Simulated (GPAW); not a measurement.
Runs of GPAW 26.7.0 on CeN. Symmetry: Fm-3m, No. 225, cubic system. Conventional cell: a = 5.011 Å, b = 5.011 Å, c = 5.011 Å, α = 90.00°, β = 90.00°, γ = 90.00°. Ce (site symmetry m-3m) has 6 N at 2.51 Å as nearest neighbours. N (site symmetry m-3m) is surrounded by 6 Ce at 2.51 Å. The cell was built by a generator and isn't the measured one.

| task | level | potentials or basis | U | cell | gap on the mesh (eV) | pressure (GPa) | moment (μB) | relaxed volume (Å³/atom) |
| --- | --- | --- | --- | --- | --- | --- | --- | --- |
| relaxation of cell and atoms | LDA+U | the program's PAW data sets (release 1.2.1) made for this functional, pw | Ce f U = 8 eV | relaxed | none | 0.0 | 0.00 | (a) |
| relaxation of cell and atoms | LDA+U | the program's PAW data sets (release 1.2.1) made for this functional, pw | Ce f U = 6 eV | relaxed | none | 0.0 | 0.00 | 15.04 |
| relaxation of the atoms | PBE | GPAW PAW data sets (gpaw-data 1.2.1), pw | - | atoms relaxed from: strain = -0.02 | none | - | 0.00 | - |
| relaxation of cell and atoms | LDA+U | the program's PAW data sets (release 1.2.1) made for this functional, pw | Ce f U = 5 eV | relaxed | none | 0.0 | 0.00 | 15.08 |

Alike in all rows: spin collinear, ferromagnetic start; k mesh 7 × 7 × 7; cutoff (eV) 800; smearing fermi-dirac 0.05 eV.

Task: Fill in the values left out.

Result: (a) 14.99.

Caveats: one-centre terms of the f shell are cut off; the magnetic or orbital state may not be the lowest; each step starts from the last one's moments, so a moment once lost doesn't come back; the real-space grid changes only in steps as the cell moves; spin-orbit coupling is left out, which moves the levels of the heavy elements; the density grid can change from cell to cell, which puts small steps into energies and stress (some runs); the relaxation stopped at its first step, so nothing moved (some runs).

A k mesh can miss the band edges, and the runs leave out spin-orbit coupling on Ce.

A gap of «none» marks a metal or a gap under the smearing width.

Wall times with 2 atoms in the input: PBE relaxation, 97 s; LDA+U cell relaxation (3 runs), 2.5 to 4.4 min each. They ran on one thread of Arm Neoverse V1. Each time covers all that its run computed. The hosts were shared with other jobs, which can slow a run.
